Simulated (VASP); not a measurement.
# Pb: restarted molecular dynamics, 2 variants

Pb, C2/m (no. 12), 16 atoms in the cell. PBE, molecular dynamics; PAW potentials Pb (PBE set).

| Restart from | Temperature at the end (K) | The same without a restart (K) | Potential energy at the end (eV/atom) | The same without a restart (eV/atom) | Electronic steps in the first step after the restart |
|---|---|---|---|---|---|
| CONTCAR with velocities, WAVECAR read | 543.0 | 543.0 | -3.43282 | -3.43282 | 4 |
| CONTCAR with velocities, no WAVECAR | 543.0 | 543.0 | -3.43282 | -3.43282 | 15 |

Limits: 240 fs of 16 atoms are too short for converged averages.

## Input of the first row

INCAR.step1:
```
SYSTEM = Pb
GGA = PE
PREC = Normal
ENCUT = 200
EDIFF = 1E-6
NELMIN = 4
NELM = 60
ALGO = Fast
LREAL = Auto
LASPH = .TRUE.
ISMEAR = -1
SIGMA = 0.05
ISYM = 0
LWAVE = .TRUE.
LCHARG = .FALSE.
IBRION = 0
NSW = 30
POTIM = 4.0
TEBEG = 600
ISIF = 2
RANDOM_SEED = 862811 0 0
MDALGO = 2
SMASS = 0
KPAR = 2
```

INCAR.step2, as INCAR.step1 but for:
```
- LWAVE = .TRUE.
+ LWAVE = .FALSE.
```

KPOINTS:
```
k-points
0
Monkhorst-Pack
  1 2 2
```

POSCAR.step1:
```
Pb
1.0
   12.1544272540      0.0000000000      0.0000000000
    0.0000000000      7.0012798400      0.0000000000
   -2.1154626375      0.0000000000      6.0952248674
Pb
16
Direct
    0.4542542050      0.0000000000      0.7262922000
    0.4542542050      0.5000000000      0.7262922000
    0.9542542050      0.0000000000      0.7262922000
    0.9542542050      0.5000000000      0.7262922000
    0.0457457950      0.0000000000      0.2737078000
    0.0457457950      0.5000000000      0.2737078000
    0.5457457950      0.0000000000      0.2737078000
    0.5457457950      0.5000000000      0.2737078000
    0.2042542050      0.2500000000      0.7262922000
    0.2042542050      0.7500000000      0.7262922000
    0.7042542050      0.2500000000      0.7262922000
    0.7042542050      0.7500000000      0.7262922000
    0.2957457950      0.2500000000      0.2737078000
    0.2957457950      0.7500000000      0.2737078000
    0.7957457950      0.2500000000      0.2737078000
    0.7957457950      0.7500000000      0.2737078000
```

Commands (each step's output is kept before the next begins):
```
cat potpaw_PBE.64/Pb/POTCAR > POTCAR
cp INCAR.step1 INCAR
cp POSCAR.step1 POSCAR
mpirun -np 2 vasp_std > vasp.out
cp CONTCAR POSCAR
cp INCAR.step2 INCAR
mpirun -np 2 vasp_std > vasp.out
```

Changes of the last row against the first:
```
(step 1)
- LWAVE = True
+ LWAVE = False
```

VASP 6.6.1 took 414 s on 2 cores (Intel Xeon Platinum 8259CL @ 2.50GHz (Skylake/Cascade Lake)), a shared host.
